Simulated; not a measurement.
All numbers below come from DFT PBE, scalar-relativistic, plane waves, PAW, and for the lanthanide a 4f-in-core norm-conserving potential. All cells share a 770 eV cutoff and Γ-centred k meshes spaced at most about 0.3 Å⁻¹ (about 0.25 or finer for metals, 2π included). No spin polarisation in the final relaxations.

All energies are static (0 K, no zero-point motion).

Compare these two cells of SrEr, each relaxed at this level.

A.

```
CELL_PARAMETERS angstrom
4.27382 0.00000 0.00000
0.00000 4.27382 0.00000
0.00000 0.00000 4.27382
ATOMIC_POSITIONS crystal
Sr 0.00000 0.00000 0.00000
Er 0.50000 0.50000 0.50000
```

B.

```
CELL_PARAMETERS angstrom
3.62915 0.00000 0.00000
-1.81458 3.14294 0.00000
0.00000 0.00000 7.01164
ATOMIC_POSITIONS crystal
Sr 0.00000 0.00000 0.50000
Er 0.00000 0.00000 0.00000
```

Problem. Which is lower in energy, and by how much?

Solution. A is lower, by 218 meV/atom. A has the caesium chloride type, space group Pm-3m (No. 221), 39.0 Å³/atom and no gap on its mesh; B has space group P6/mmm (No. 191), 40.0 Å³/atom and no gap. Counting all near atoms (those within 1.25 times the shortest distance at each site; a plus sign parts nearer from farther groups), A has Sr 8+6, Er 8+6 and B has Sr 8, Er 8. Even the lower one lies +0.34 eV/atom against the reference forms of the elements (uncorrected), so neither is stable at this level. In A, Sr is surrounded by 8 Er at 3.70 Å and 6 Sr at 4.27 Å; Er is surrounded by 8 Sr at 3.70 Å and 6 Er at 4.27 Å. In B, Sr is surrounded by 2 Er at 3.51 Å and 6 Sr at 3.63 Å; Er has 2 Sr at 3.51 Å and 6 Er at 3.63 Å. Both come from invented guesses.

Cells relaxed within their symmetry can be saddle points.

The lanthanide is trivalent by construction, without f bands, f moments or other valences.

Time and hardware: of two of the runs behind this (PBE cell relaxation; inputs of 2 atoms), the shorter took 47 s of wall time and the longer 2.1 min, on one thread of Arm Neoverse V1. Launch command: `dft run input.yaml --threads 1 --pin off --max-ram 2560MiB --backend cpu --events-out ev --progress --plain --runs-dir out`. The hosts were shared, so the times are rough. The program was a development build.
